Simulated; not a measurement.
Write the native input for the program that does the following.

| Property | Result |
| --- | --- |
| Task | single point |
| Functional | PBE |
| Potentials or basis | built-in PAW |
| Cutoff | 420 eV (not typed: the program's choice for these potentials) |
| k mesh | 8 × 8 × 8 |
| Occupations | fermi-dirac, width 0.05 eV |
| Spin | collinear spin, ferromagnetic start |
| Starting moments | [8.5, 0.0] μB |

GdS:

```
Gd S
1.0
     0.00000    3.04619    3.04619
     3.04619    0.00000    3.04619
     3.04619    3.04619    0.00000
Gd S
1 1
Direct
  0.00000 0.00000 0.00000
  0.25000 0.25000 0.25000
```

The cell comes from a database or a generator and needn't be the stable form of this composition.

These files were run (other wordings do the same):

input.yaml

```yaml
crystal:
  lattice:
    - [0.0, 3.04618809, 3.04618809]
    - [3.04618809, 0.0, 3.04618809]
    - [3.04618809, 3.04618809, 0.0]
  atoms:
    - { symbol: Gd, position: [0.0, 0.0, 0.0], spin: 8.5 }
    - { symbol: S, position: [0.25, 0.25, 0.25] }
hamiltonian:
  xc: pbe
  pseudopotentials: { kind: paw }
magnetization:
  spin_polarized: true
kpoints:
  mp_grid: { grid: [8, 8, 8] }
scf:
  occupations: { method: fermi_dirac, width: 0.05 }
output:
  forces: true
  stress: true
  eigenvalues: true
```

Potentials or basis: built-in PAW.

Command:

```bash
$ dft run input.yaml --threads 2 --pin off --max-ram 5120MiB --backend cpu --events-out ev --progress --plain --runs-dir out
```

It gave:

```json
{
  "Pressure": "4.3 GPa",
  "Band gap on the k mesh": "none (metal or under the smearing width)",
  "Net moment": "6.94 μB per cell",
  "Absolute moment": "7.02 μB per cell",
  "Site moments": "Gd +6.79; S -0.03 μB"
}
```

Caveat: spin-orbit coupling is left out, which moves the levels of the heavy elements; a cell with one magnetic atom can't hold antiferromagnetic order, which such compounds often take; without U or exact exchange the f levels are misplaced, which can close gaps and shift moments and volumes.

It took 9 s on 2 threads of Intel(R) Xeon(R) Processor @ 2.70GHz, with other jobs on the host, peak memory 0.44 GiB.
